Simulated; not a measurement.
# Equation of state of nickel, simple cubic

Level of theory: DFT, PBE, plane waves (420 eV) with PAW, scalar-relativistic.

The cell is scaled uniformly from the relaxed one, with fractional coordinates and shape fixed. Energies are extrapolated to zero smearing, pressures are those at the given smearing. Magnetic state: spin not included. It is not the lowest magnetic state of this structure.

| V (Å³/atom) | E − E₀ (meV/atom) | P (GPa) |
| --- | --- | --- |
| 11.082 | 99.4 | 25.15 |
| 11.585 | 39.1 | 14.72 |
| 12.089 | 8.0 | 6.47 |
| 12.593 | 0.1 | -0.07 |
| 13.097 | 10.4 | -5.24 |
| 13.600 | 35.3 | -9.33 |
| 14.104 | 71.5 | -12.55 |

Task: Fit a third-order Birch-Murnaghan equation.

Result: V₀ = 12.54 Å³/atom, B₀ = 148 GPa, B₀′ = 4.8.

Timing: 7 timed runs behind this (PBE equation of state) needed 1.9 to 3.4 s of wall time each (median 2.5 s), on one thread of Intel Xeon Platinum 8259CL (Skylake/Cascade Lake). Shared hosts; development build.
